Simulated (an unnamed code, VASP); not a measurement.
## BiN in two plane-wave programs

Aim: how closely do two programs agree when they are given the same cell, functional and k mesh? The cell is generated by rule, not measured, and may not be a known phase. The cell is taken from a series of runs on this material, whose earlier steps may have relaxed, scaled, displaced or heated it; both programs get it as it stands.

Program: the unnamed code. Level of theory: plane waves, with VASP 6.6.1 beside it; PBEsol. Results are calculated unless marked as measured.

The structure was built from a prototype and need not be the compound's stable phase.

**1. Set-up**

Symmetry: Imm2, No. 44, orthorhombic system. Conventional cell: a = 3.554 Å, b = 5.037 Å, c = 3.839 Å, α = 90.00°, β = 90.00°, γ = 90.00°. Nearest to Bi lie 4 N at 2.31 to 2.56 Å. Nearest to N lie 4 Bi at 2.31 to 2.56 Å. Farther neighbours and most contacts between anions are not listed.

As a file:

```
Bi N
1.0
    -1.77718    2.51865    1.91934
     1.77718   -2.51865    1.91934
     1.77718    2.51865   -1.91934
Bi N
1 1
Direct
  0.98336 0.98336 0.00000
  0.59973 0.09973 0.50000
```

**2. The unnamed code: zone-centre phonons, PBEsol**

The unnamed code runs on its default PAW (the set named soft_2) files.

Second derivatives magnify differences that forces hide, and they need a tight electronic threshold.

input.yaml

```yaml
crystal:
  lattice:
    - [-1.7771839748, 2.5186539449, 1.9193384213]
    - [1.7771839748, -2.5186539449, 1.9193384213]
    - [1.7771839748, 2.5186539449, -1.9193384213]
  atoms:
    - { symbol: Bi, position: [0.9833595116, 0.9833595116, 0.0] }
    - { symbol: "N", position: [0.5997255091, 0.0997255091, 0.5] }
kpoints:
  mp_grid: { grid: [12, 12, 12] }
hamiltonian:
  xc: pbesol
scf:
  occupations: { method: gaussian, width: 0.02 }
output:
  eigenvalues: true
phonons:
  method: dfpt
```

The run is started by

```
dft run input.yaml --threads 4 --pin off --max-ram 7168MiB --backend cpu --events-out ev --progress --plain --runs-dir out
```

Numbers of over 12 decimals in the logs are rounded to 6 here.

What it wrote:

```text
zone centre: on kpoints.mp_grid the ground state, and the responses unless they are solved on pairs of k-points, stand on 280 of the mesh's 1728 k-points, reduced under 4 symmetry operations, with k and −k counted as one. Each operation leaves every solved displacement unchanged or reverses it
Engine: dft, aarch64-unknown-linux-gnu
Pseudopotentials: kind: paw
Pseudopotential: Bi, paw, valence charge 15, recommended cutoff 420 eV (normal), Bi.paw
Pseudopotential: N, paw, valence charge 5, recommended cutoff 420 eV (normal), N.paw
Functional definition: PBEsol
  exchange = pbesol_x
  correlation = pbesol_c
Crystal: 2 atoms, lattice volume = 34.365 Å³
Basis set: ecut = 420 eV, 663 PW (Γ), exchange–correlation on 50×50×50 points (8 copies of the dense FFT grid, shifted against one another)
Bands: 14, of which v1, the nominal top of the filled ones, is band 10 counted from 1 (9 counted from 0)
Symmetry: 4 space group operations
k-points: 280 of 1728 (time reversal used)
Non-local potential: Bi, projectors of the file, l = 0: 2, l = 1: 2, l = 2: 2, l = 3: 2
Non-local potential: N, projectors of the file, l = 0: 2, l = 1: 2, l = 2: 1
PAW form: soft (Blöchl's): semilocal exchange-correlation on the pseudo side does not see the compensation charge
PAW frozen core: Bi, regenerated for the run's functional, and the local potential with it (the file was generated under x = pbe(κ = 0.804, μ = 0.219515), c = pbe(β = 0.066725))
PAW frozen core: N, regenerated for the run's functional, and the local potential with it (the file was generated under x = pbe(κ = 0.804, μ = 0.219515), c = pbe(β = 0.066725))
PAW one-centre angular grid: Bi, 590 points (default); XC on 64 Gauss nodes
PAW one-centre angular grid: N, 110 points (default); XC on 64 Gauss nodes
Initial density: superposition of atomic densities (neutral atoms: chi_scale 0, normalization atom), corrected by the library's trained network
Initial wavefunctions: pseudopotential atomic-orbital guess
Functional: x = pbesol(κ = 0.804, μ = 0.123457), c = pbesol(β = 0.046)
SCF iter   1: F=—  HF=-12619.261545 eV  |F-HF|=—  |Δ(HF+E_count)|=         —  Δρ=1.87e-2  dr2=1.51e-1  ethr=1.77e-3  ⟨swp⟩=6.0  Hψ=20313  notcnv=0
preconditioner: auto → none  [insulator: Δε(μ)=0.110 eV  Ē_g=19.635 eV  σ=0.020 eV  W_gap=1.00  n_scr=12 (ndim 8)  ℏωp=28.3 eV  f_vac=0.000  D(μ)=0.00/eV (n_scr^D=0)  ε∞_Penn≈3.1]
SCF iter   2: F=—  HF=-12619.235680 eV  |F-HF|=—  |Δ(HF+E_count)|=   2.59e-2  Δρ=7.44e-3  dr2=2.63e-2  ethr=7.57e-4  ⟨swp⟩=2.0  Hψ=6958  notcnv=0
SCF iter   3: F=—  HF=-12619.230458 eV  |F-HF|=—  |Δ(HF+E_count)|=   5.22e-3  Δρ=1.04e-3  dr2=3.64e-4  ethr=1.32e-4  ⟨swp⟩=2.0  Hψ=5407  notcnv=0
SCF iter   4: F=—  HF=-12619.230458 eV  |F-HF|=—  |Δ(HF+E_count)|=   1.02e-7  Δρ=2.82e-4  dr2=1.92e-5  ethr=1.82e-6  ⟨swp⟩=2.8  Hψ=6493  notcnv=0
SCF iter   5: F=—  HF=-12619.230463 eV  |F-HF|=—  |Δ(HF+E_count)|=   4.86e-6  Δρ=6.06e-5  dr2=8.18e-7  ethr=9.61e-8  ⟨swp⟩=2.0  Hψ=6638  notcnv=0
SCF iter   6: F=—  HF=-12619.230463 eV  |F-HF|=—  |Δ(HF+E_count)|=   5.89e-7  Δρ=1.57e-5  dr2=3.71e-8  ethr=4.09e-9  ⟨swp⟩=2.1  Hψ=6263  notcnv=0
SCF iter   7: F=—  HF=-12619.230463 eV  |F-HF|=—  |Δ(HF+E_count)|=   4.15e-8  Δρ=1.80e-6  dr2=4.34e-10  ethr=1.86e-10  ⟨swp⟩=2.8  Hψ=6425  notcnv=0
SCF iter   8: F=-12619.230463 eV  HF=-12619.230463 eV  |F-HF|=7.28e-12  |Δ(HF+E_count)|=  3.58e-10  Δρ=2.07e-7  dr2=6.19e-12  ethr=1.00e-12  ⟨swp⟩=5.2  Hψ=20812  notcnv=0
SCF 1 converged in 8 iterations: F = -12619.230463 eV  dr2 = 6.19e-12
  greatest PAW one-centre occupation: 0.990 electrons in one spin orbital (limit 2), on the Bi atom at site 0 (counted from 0), in its partial waves of l = 2
DFPT response loops at Γ: preconditioner auto → none (the input reference at scf.mixing.eps_inf says where Resta's filter doesn't serve); β = 0.50; Broyden in place of MSR1
SCF converged after 8 iterations
Free energy (F): -12619.230463 eV
Harris-Foulkes:  -12619.230463 eV  (|F-HF|=7.28e-12)
Internal energy: -12619.230463 eV  (E = F + TS)
E sigma→0 (E₀):  -12619.230463 eV
Fermi energy:    12.491668 eV
--- Per-component energies (eV) ---
  E_band       = -44.003709
  E_kinetic    = 428.415237
  E_local      = -1451.047526  (includes V_loc(G=0)·N_el)
  E_nonlocal   = 610.940654
  E_hartree    = 446.798765
  E_xc         = -210.128714
  E_vxc        = -220.423007  (∫ρ·V_xc dr)
  E_paw        = -10630.972624  (= ΣΔE_a)
  E_vpaw       = -305.486259  (= ΣTr[D̂ρ^β])
  E_aug_tail   = -0.000334  (compensation charges beyond the density's cutoff)
  E_ewald      = -1813.353771
  E_core_change = 0.117851  (= ΣΔE_core)
  E_smearing   = -0.000000  (= −TS)
  E_closure    = 0.000000  (closes the sum)
  Σ components = -12619.230463   (vs F -12619.230463, Δ=0.00e0)
--- Band table (eV; the first three rows and the last of 280) ---
  k-point 0: bands = [... 6 lower, 5.4113, 10.3466, 10.3812, 10.3975, 17.6651, 17.6972, 18.9455, 21.5936]
  k-point 1: bands = [... 6 lower, 5.1811, 10.3335, 10.3780, 10.4991, 17.2213, 17.7531, 18.3066, 20.8047]
  k-point 2: bands = [... 6 lower, 4.5547, 10.2718, 10.3436, 10.7935, 16.1418, 17.3844, 17.5546, 20.2026]
  k-point 279: bands = [... 6 lower, 3.6054, 5.8559, 8.6077, 8.8151, 15.2513, 17.5202, 18.7615, 19.8546]
--- Phonons (Γ-DFPT): 6 representative perturbations + reference, on 280 of 1728 k-points (Σ response iterations 18) ---
  k mesh reduced under 4 symmetry operations, with k and −k counted as one. Each operation leaves every solved displacement unchanged or reverses it
  ASR residual: 1.111e-4 → 0.000e0 eV/Å²; symmetrization residual: 1.737e-6 eV/Å²
  ASR residual per site (eV/Å²): 5.30e-5 1.11e-4
  Γ frequencies (cm⁻¹): 0.00 0.00 0.00 119.89 194.03 326.47
  non-analytic LO–TO correction: not included (Born effective charges unavailable; polar crystals: no LO–TO splitting at Γ)
```

It took 25 s on 4 threads of Arm Neoverse V1, shared host; peak memory 0.71 GiB.

**3. VASP: zone-centre phonons, PBEsol**

The same cell, functional, mesh and smearing now go to VASP, with its own data sets.

Lines of VASP's logs that name or quote its potential files are left out.

INCAR

```
SYSTEM = BiN
PREC = Accurate
ENCUT = 600
EDIFF = 1E-08
NELM = 120
ISMEAR = 0
SIGMA = 0.02
LREAL = .FALSE.
ALGO = Normal
GGA = PS
NBANDS = 16
LORBIT = 11
LWAVE = .FALSE.
LCHARG = .FALSE.
ISIF = 2
IBRION = 8
LASPH = .TRUE.
GGA_COMPAT = .FALSE.
EFERMI = MIDGAP
KPAR = 2
```

POSCAR

```
BiN
1.0
   -1.7771839748      2.5186539449      1.9193384213
    1.7771839748     -2.5186539449      1.9193384213
    1.7771839748      2.5186539449     -1.9193384213
Bi N
1 1
Direct
    0.9833595116      0.9833595116      0.0000000000
    0.5997255091      0.0997255091      0.5000000000
```

KPOINTS

```
Automatic mesh
0
Gamma
12 12 12
0 0 0
```

The projector-augmented-wave data sets are Bi_d and N (PBE family, release 64).

The run is started by

```
mpirun -np 2 vasp_std
```

What it wrote:

```text
[banner, memory and clock lines left out]
running    2 mpi-ranks, on    1 nodes
 distrk:  each k-point on    1 cores,    2 groups
 distr:  one band on    1 cores,    1 groups

 POSCAR found type information on POSCAR BiN
 POSCAR found :  2 types and       2 ions
|                                                                             |
|               ----> ADVICE to this user running VASP <----                  |
|                                                                             |
|     You enforced a specific xc type in the INCAR file but a different       |
|     [... a line on the potential file left out ...]
|     I HOPE YOU KNOW WHAT YOU ARE DOING!                                     |
|                                                                             |

 LDA part: xc-table for (Slater+PW92), standard interpolation
 POSCAR, INCAR and KPOINTS ok, starting setup
 FFT: planning ... GRIDC
 FFT: planning ... GRID_SOFT
 FFT: planning ... GRID
 WAVECAR not read
 entering main loop
       N       E                     dE             d eps       ncg     rms          rms(c)
DAV:   1     0.167748347155E+03    0.16775E+03   -0.11754E+04  9008   0.170E+03
DAV:   2    -0.124154630050E+01   -0.16899E+03   -0.16382E+03 10024   0.421E+02
DAV:   3    -0.132847045561E+02   -0.12043E+02   -0.11952E+02 11200   0.108E+02
DAV:   4    -0.135387509595E+02   -0.25405E+00   -0.25396E+00 11536   0.170E+01
DAV:   5    -0.135477380976E+02   -0.89871E-02   -0.89870E-02 13048   0.286E+00    0.773E+00
DAV:   6    -0.119473037521E+02    0.16004E+01   -0.16284E+01 13616   0.248E+01    0.429E+00
DAV:   7    -0.116840920095E+02    0.26321E+00   -0.16738E+00 10224   0.764E+00    0.166E+00
DAV:   8    -0.116886151179E+02   -0.45231E-02   -0.33105E-01  9384   0.425E+00    0.145E+00
DAV:   9    -0.116699956364E+02    0.18619E-01   -0.59504E-02 10232   0.163E+00    0.307E-01
DAV:  10    -0.116701522901E+02   -0.15665E-03   -0.23775E-03 11864   0.361E-01    0.638E-02
DAV:  11    -0.116701736162E+02   -0.21326E-04   -0.41563E-05 11888   0.545E-02    0.286E-02
DAV:  12    -0.116701700861E+02    0.35300E-05   -0.72071E-06 12376   0.324E-02    0.117E-02
DAV:  13    -0.116701696604E+02    0.42576E-06   -0.80454E-07 11888   0.920E-03    0.504E-03
DAV:  14    -0.116701694819E+02    0.17842E-06   -0.52509E-08 10992   0.194E-03    0.277E-03
DAV:  15    -0.116701693404E+02    0.14153E-06   -0.61792E-08 10984   0.211E-03    0.245E-04
DAV:  16    -0.116701693355E+02    0.49513E-08   -0.21247E-09  5536   0.442E-04
   1 F= -.11670169E+02 E0= -.11670169E+02  d E =-.426054E-15
 Linear response reoptimize wavefunctions to high precision
DAV:   1    -0.116701693297E+02    0.58180E-08   -0.40415E-10  6312   0.223E-04
DAV:   2    -0.116701693297E+02   -0.32742E-10   -0.80613E-11  5168   0.107E-04
 Linear response DOF=           6
 Linear response progress:
  Degree of freedom:   1/  6
       N       E                     dE             d eps       ncg     rms          rms(c)
RMM:   1    -0.315460676258E+00   -0.31546E+00    0.30316E-01 19175   0.994E+00
RMM:   2    -0.322629304286E+00   -0.71686E-02   -0.18164E-02 26554   0.128E+00    0.622E-02
RMM:   3    -0.322492837589E+00    0.13647E-03   -0.14390E-03 28564   0.342E-01    0.369E-02
RMM:   4    -0.321920739330E+00    0.57210E-03   -0.18571E-05 29028   0.107E-01    0.474E-03
RMM:   5    -0.321986062075E+00   -0.65323E-04    0.42398E-06 30845   0.357E-02    0.292E-03
RMM:   6    -0.322022632313E+00   -0.36570E-04   -0.77358E-06 29774   0.131E-02    0.878E-04
RMM:   7    -0.322024487884E+00   -0.18556E-05    0.27232E-06 30740   0.502E-03    0.510E-04
RMM:   8    -0.322025273196E+00   -0.78531E-06   -0.47515E-07 30014   0.209E-03    0.160E-04
RMM:   9    -0.322025133498E+00    0.13970E-06    0.12596E-07 30771   0.928E-04    0.551E-05
RMM:  10    -0.322025010714E+00    0.12278E-06    0.15912E-07 32213   0.394E-04    0.160E-05
RMM:  11    -0.322024785858E+00    0.22486E-06    0.13369E-07 32407   0.177E-04    0.551E-06
RMM:  12    -0.322024699950E+00    0.85907E-07    0.79306E-08 31755   0.870E-05    0.908E-07
RMM:  13    -0.322024680194E+00    0.19756E-07    0.39769E-08 33634   0.438E-05    0.469E-07
RMM:  14    -0.322024669346E+00    0.10848E-07    0.19272E-08 29746   0.255E-05    0.199E-07
RMM:  15    -0.322024666147E+00    0.31988E-08    0.10011E-08 25028   0.171E-05    0.890E-08
 first order change of Fermi-energy  -0.21406E-02
 force on displaced ion       1 direction 1 :  -1.914   0.000  -0.006
 Linear response progress:
  Degree of freedom:   2/  6
       N       E                     dE             d eps       ncg     rms          rms(c)
RMM:   1    -0.315390826093E+00   -0.31539E+00    0.47817E-01 19180   0.108E+01
RMM:   2    -0.322417214273E+00   -0.70264E-02   -0.18019E-02 26299   0.121E+00    0.543E-02
RMM:   3    -0.322069836349E+00    0.34738E-03   -0.15223E-03 28232   0.335E-01    0.323E-02
RMM:   4    -0.321330745290E+00    0.73909E-03   -0.12228E-04 28594   0.103E-01    0.597E-03
RMM:   5    -0.321428962994E+00   -0.98218E-04   -0.16669E-05 30616   0.338E-02    0.355E-03
RMM:   6    -0.321419178408E+00    0.97846E-05   -0.11357E-06 29526   0.125E-02    0.971E-04
RMM:   7    -0.321429376786E+00   -0.10198E-04    0.18697E-08 31140   0.458E-03    0.322E-04
RMM:   8    -0.321429274282E+00    0.10250E-06    0.12708E-07 29798   0.171E-03    0.912E-05
RMM:   9    -0.321429584459E+00   -0.31018E-06    0.15316E-07 31246   0.697E-04    0.440E-05
RMM:  10    -0.321429780461E+00   -0.19600E-06    0.46985E-08 30823   0.314E-04    0.887E-06
RMM:  11    -0.321429639516E+00    0.14095E-06    0.21485E-08 32044   0.134E-04    0.355E-06
RMM:  12    -0.321429623620E+00    0.15896E-07    0.44030E-08 31824   0.644E-05    0.140E-06
RMM:  13    -0.321429617777E+00    0.58438E-08    0.20271E-08 32210   0.339E-05    0.541E-07
 first order change of Fermi-energy  -0.91233E-05
 force on displaced ion       1 direction 2 :   0.000  -0.744  -0.000
 Linear response progress:
  Degree of freedom:   3/  6
       N       E                     dE             d eps       ncg     rms          rms(c)
RMM:   1    -0.316875473196E+00   -0.31688E+00    0.46859E-01 11294   0.108E+01
RMM:   2    -0.324078278942E+00   -0.72028E-02   -0.18243E-02 15440   0.124E+00    0.774E-02
RMM:   3    -0.323656735681E+00    0.42154E-03   -0.16632E-03 16698   0.355E-01    0.430E-02
RMM:   4    -0.323318703890E+00    0.33803E-03   -0.13264E-04 17211   0.111E-01    0.260E-02
RMM:   5    -0.322943395198E+00    0.37531E-03   -0.29645E-05 15373   0.517E-02    0.489E-03
RMM:   6    -0.322969308050E+00   -0.25913E-04   -0.52222E-06 17632   0.241E-02    0.184E-03
RMM:   7    -0.322972519590E+00   -0.32115E-05   -0.10812E-06 17716   0.841E-03    0.102E-03
RMM:   8    -0.322984833902E+00   -0.12314E-04   -0.12359E-07 17493   0.301E-03    0.260E-04
RMM:   9    -0.322984852274E+00   -0.18372E-07   -0.65377E-08 16919   0.120E-03    0.667E-05
RMM:  10    -0.322986222814E+00   -0.13705E-05   -0.93453E-09 18903   0.506E-04    0.173E-05
RMM:  11    -0.322986166650E+00    0.56164E-07   -0.19683E-08 18787   0.205E-04    0.493E-06
RMM:  12    -0.322986214320E+00   -0.47669E-07   -0.12528E-08 18816   0.943E-05    0.193E-06
RMM:  13    -0.322986221129E+00   -0.68090E-08    0.11733E-08 19058   0.434E-05    0.871E-07
 first order change of Fermi-energy  -0.79505E+00
 force on displaced ion       1 direction 3 :   0.000   0.000  -5.222
 Linear response progress:
  Degree of freedom:   4/  6
       N       E                     dE             d eps       ncg     rms          rms(c)
RMM:   1    -0.234566034494E+00   -0.23457E+00    0.57469E-02 30691   0.270E+00
RMM:   2    -0.224361306515E+00    0.10205E-01   -0.41758E-03 25466   0.692E-01    0.985E-02
RMM:   3    -0.225386915056E+00   -0.10256E-02   -0.13606E-03 29080   0.230E-01    0.508E-02
RMM:   4    -0.226202007126E+00   -0.81509E-03   -0.19631E-04 28456   0.100E-01    0.157E-02
RMM:   5    -0.226262480703E+00   -0.60474E-04   -0.21769E-05 30018   0.354E-02    0.333E-03
RMM:   6    -0.226216061935E+00    0.46419E-04   -0.30469E-06 28718   0.126E-02    0.160E-03
RMM:   7    -0.226209522680E+00    0.65393E-05   -0.38361E-07 29980   0.391E-03    0.977E-04
RMM:   8    -0.226206394513E+00    0.31282E-05    0.48597E-09 29357   0.204E-03    0.169E-04
RMM:   9    -0.226206160389E+00    0.23412E-06    0.12429E-07 31784   0.641E-04    0.862E-05
RMM:  10    -0.226205664734E+00    0.49566E-06    0.37669E-07 29937   0.243E-04    0.114E-05
RMM:  11    -0.226205618544E+00    0.46190E-07    0.25435E-07 32354   0.851E-05    0.543E-06
RMM:  12    -0.226205599152E+00    0.19392E-07   -0.37924E-08 30728   0.345E-05    0.677E-07
RMM:  13    -0.226205603553E+00   -0.44006E-08   -0.30641E-08 26863   0.152E-05    0.358E-07
 first order change of Fermi-energy   0.27531E-02
 force on displaced ion       2 direction 1 :  -1.906   0.000   0.000
 Linear response progress:
  Degree of freedom:   5/  6
       N       E                     dE             d eps       ncg     rms          rms(c)
RMM:   1    -0.234351500151E+00   -0.23435E+00    0.55967E-02 29825   0.249E+00
RMM:   2    -0.225114732996E+00    0.92368E-02   -0.65188E-03 26267   0.697E-01    0.885E-02
RMM:   3    -0.225888163662E+00   -0.77343E-03   -0.84812E-04 29159   0.207E-01    0.488E-02
RMM:   4    -0.226600617385E+00   -0.71245E-03   -0.18636E-04 28659   0.100E-01    0.144E-02
RMM:   5    -0.226669041668E+00   -0.68424E-04   -0.30164E-05 30161   0.415E-02    0.326E-03
RMM:   6    -0.226624283458E+00    0.44758E-04   -0.46640E-06 28786   0.139E-02    0.161E-03
RMM:   7    -0.226617488146E+00    0.67953E-05   -0.72761E-07 29934   0.552E-03    0.365E-04
RMM:   8    -0.226616901206E+00    0.58694E-06   -0.99283E-08 31175   0.166E-03    0.189E-04
RMM:   9    -0.226615612574E+00    0.12886E-05    0.18265E-07 31095   0.594E-04    0.766E-05
RMM:  10    -0.226614945119E+00    0.66745E-06    0.64071E-09 30428   0.221E-04    0.124E-05
RMM:  11    -0.226614823536E+00    0.12158E-06    0.10017E-07 32065   0.797E-05    0.411E-06
RMM:  12    -0.226614826271E+00   -0.27344E-08   -0.94627E-09 31303   0.324E-05    0.600E-07
 first order change of Fermi-energy   0.10104E-03
 force on displaced ion       2 direction 2 :   0.000  -0.734   0.001
 Linear response progress:
  Degree of freedom:   6/  6
       N       E                     dE             d eps       ncg     rms          rms(c)
RMM:   1    -0.234904079729E+00   -0.23490E+00    0.53621E-02 17936   0.269E+00
RMM:   2    -0.225101116539E+00    0.98030E-02   -0.45483E-03 15506   0.622E-01    0.989E-02
RMM:   3    -0.225906444084E+00   -0.80533E-03   -0.11252E-03 16920   0.198E-01    0.511E-02
RMM:   4    -0.226310016403E+00   -0.40357E-03   -0.11339E-04 16265   0.796E-02    0.285E-02
RMM:   5    -0.226639337474E+00   -0.32932E-03   -0.48308E-05 16766   0.510E-02    0.881E-03
RMM:   6    -0.226621844504E+00    0.17493E-04   -0.51213E-06 16944   0.187E-02    0.169E-03
RMM:   7    -0.226612813689E+00    0.90308E-05   -0.57959E-07 17432   0.551E-03    0.932E-04
RMM:   8    -0.226609910306E+00    0.29034E-05   -0.86147E-08 16098   0.225E-03    0.142E-04
RMM:   9    -0.226611141442E+00   -0.12311E-05   -0.21210E-07 17684   0.858E-04    0.824E-05
RMM:  10    -0.226610875424E+00    0.26602E-06    0.29750E-07 17139   0.327E-04    0.227E-05
RMM:  11    -0.226610736540E+00    0.13888E-06    0.25387E-07 18594   0.129E-04    0.825E-06
RMM:  12    -0.226610700540E+00    0.36000E-07   -0.76900E-09 18024   0.509E-05    0.132E-06
RMM:  13    -0.226610702390E+00   -0.18501E-08   -0.97751E-09 18795   0.207E-05    0.699E-07
 first order change of Fermi-energy   0.79507E+00
 force on displaced ion       2 direction 3 :   0.000   0.000  -5.212
 Linear response finished
```

(Continued in part 2 of 2.)

[Lines on the potential files, build, host, timing and source positions are cut from VASP's logs without a mark.]

[Logs are printed without paths, hosts, clocks, repeated set-up lines and the standing remarks that a program may print on its own settings, such as how far it seeks lower states.]

[Hosts, paths, dates, database ids (printed as entryN), source tags and the programs' standing remarks are cut or masked in the printed files.]

[VASP runs that did not converge can be left out without a line of their own.]
